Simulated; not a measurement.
Geometry optimisation: input, command and trajectory.

```yaml
crystal:
  lattice:
    - [4.8569794912, 0.0, 0.0]
    - [0.0, 4.8569794912, 0.0]
    - [0.0, 0.0, 4.8569794912]
  atoms:
    - { symbol: Al, position: [0.0, 0.0, 0.0] }
    - { symbol: Al, position: [0.5, 0.5, 0.5] }
    - { symbol: Ir, position: [0.0, 0.5, 0.25] }
    - { symbol: Ir, position: [0.0, 0.5, 0.75] }
    - { symbol: Ir, position: [0.25, 0.0, 0.5] }
    - { symbol: Ir, position: [0.75, 0.0, 0.5] }
    - { symbol: Ir, position: [0.5, 0.75, 0.0] }
    - { symbol: Ir, position: [0.5, 0.25, 0.0] }
basis:
  ecutwfc: 420
kpoints:
  mp_grid: { grid: [4, 4, 4] }
hamiltonian:
  xc: pbe
scf:
  occupations: { method: gaussian, width: 0.1 }
  lower_state_search: "off"
output:
  forces: true
  stress: true
  eigenvalues: true
relax:
  adjacent_minimum: "off"
  f_tol: 0.04
  max_steps: 70
  cell: { stress_tol: 0.4 }
```

```bash
dft run input.yaml --threads 1 --pin off --max-ram 2560MiB --backend cpu --events-out ev --progress --plain --runs-dir out
```

All numbers below come from an electronic-structure code, DFT PBE, scalar-relativistic, plane waves, PAW.

Of 5 frames 5 are shown, positions in Å and forces in eV/Å; the SCF threshold varies from step to step. Steps run on the plane waves of an earlier cell, with a Pulay correction in the pressure. The basis is chosen afresh for the last frame, the zero of the energies, and at times for earlier ones too; energy and pressure step there, also at an unchanged geometry. The mark taken_back stands on steps that the optimiser undid.

```xyz
8
Lattice="4.8570 0.0000 0.0000 0.0000 4.8570 0.0000 0.0000 0.0000 4.8570" Properties=species:S:1:pos:R:3:forces:R:3 pbc="T T T" step=1 free_energy_over_end_meV_per_atom=26.84 pressure_GPa=13.07
Al    0.0000    0.0000    0.0000    0.0000    0.0000    0.0000
Al    2.4285    2.4285    2.4285    0.0000    0.0000    0.0000
Ir    0.0000    2.4285    1.2142    0.0000    0.0000    0.0000
Ir    0.0000    2.4285    3.6427    0.0000    0.0000    0.0000
Ir    1.2142    0.0000    2.4285    0.0000    0.0000    0.0000
Ir    3.6427    0.0000    2.4285    0.0000    0.0000    0.0000
Ir    2.4285    3.6427    0.0000    0.0000    0.0000    0.0000
Ir    2.4285    1.2142    0.0000    0.0000    0.0000    0.0000
8
Lattice="5.0251 0.0000 0.0000 0.0000 5.0251 0.0000 0.0000 0.0000 5.0251" Properties=species:S:1:pos:R:3:forces:R:3 pbc="T T T" step=2 free_energy_over_end_meV_per_atom=34.17 pressure_GPa=-11.99 taken_back
Al    0.0000    0.0000    0.0000    0.0000    0.0000    0.0000
Al    2.5125    2.5125    2.5125    0.0000    0.0000    0.0000
Ir    0.0000    2.5125    1.2563    0.0000    0.0000    0.0000
Ir    0.0000    2.5125    3.7688    0.0000    0.0000    0.0000
Ir    1.2563    0.0000    2.5125    0.0000    0.0000    0.0000
Ir    3.7688    0.0000    2.5125    0.0000    0.0000    0.0000
Ir    2.5125    3.7688    0.0000    0.0000    0.0000    0.0000
Ir    2.5125    1.2563    0.0000    0.0000    0.0000    0.0000
8
Lattice="4.9400 0.0000 0.0000 0.0000 4.9400 0.0000 0.0000 0.0000 4.9400" Properties=species:S:1:pos:R:3:forces:R:3 pbc="T T T" step=3 free_energy_over_end_meV_per_atom=0.47 pressure_GPa=-0.94
Al    0.0000    0.0000    0.0000    0.0000    0.0000    0.0000
Al    2.4700    2.4700    2.4700    0.0000    0.0000    0.0000
Ir    0.0000    2.4700    1.2350    0.0000    0.0000    0.0000
Ir    0.0000    2.4700    3.7050    0.0000    0.0000    0.0000
Ir    1.2350    0.0000    2.4700    0.0000    0.0000    0.0000
Ir    3.7050    0.0000    2.4700    0.0000    0.0000    0.0000
Ir    2.4700    3.7050    0.0000    0.0000    0.0000    0.0000
Ir    2.4700    1.2350    0.0000    0.0000    0.0000    0.0000
8
Lattice="4.9342 0.0000 0.0000 0.0000 4.9342 0.0000 0.0000 0.0000 4.9342" Properties=species:S:1:pos:R:3:forces:R:3 pbc="T T T" step=4 free_energy_over_end_meV_per_atom=0.28 pressure_GPa=-0.08
Al    0.0000    0.0000    0.0000    0.0000    0.0000    0.0000
Al    2.4671    2.4671    2.4671    0.0000    0.0000    0.0000
Ir    0.0000    2.4671    1.2336    0.0000    0.0000    0.0000
Ir    0.0000    2.4671    3.7007    0.0000    0.0000    0.0000
Ir    1.2336    0.0000    2.4671    0.0000    0.0000    0.0000
Ir    3.7007    0.0000    2.4671    0.0000    0.0000    0.0000
Ir    2.4671    3.7007    0.0000    0.0000    0.0000    0.0000
Ir    2.4671    1.2336    0.0000    0.0000    0.0000    0.0000
8
Lattice="4.9342 0.0000 0.0000 0.0000 4.9342 0.0000 0.0000 0.0000 4.9342" Properties=species:S:1:pos:R:3:forces:R:3 pbc="T T T" step=5 free_energy_over_end_meV_per_atom=0.00 pressure_GPa=-0.09
Al    0.0000    0.0000    0.0000    0.0000    0.0000    0.0000
Al    2.4671    2.4671    2.4671    0.0000    0.0000    0.0000
Ir    0.0000    2.4671    1.2336    0.0000    0.0000    0.0000
Ir    0.0000    2.4671    3.7007    0.0000    0.0000    0.0000
Ir    1.2336    0.0000    2.4671    0.0000    0.0000    0.0000
Ir    3.7007    0.0000    2.4671    0.0000    0.0000    0.0000
Ir    2.4671    3.7007    0.0000    0.0000    0.0000    0.0000
Ir    2.4671    1.2336    0.0000    0.0000    0.0000    0.0000
```

The start puts this composition into another compound's structure type, which needn't suit it. At the end the space group is Pm-3n (tolerance 0.05 Å).

It took 27 s on 1 thread of Arm Neoverse V1, with other jobs on the host, peak memory 0.36 GiB.

The k mesh is coarse. Spin–orbit coupling is left out, which can shift energies with elements as heavy as these.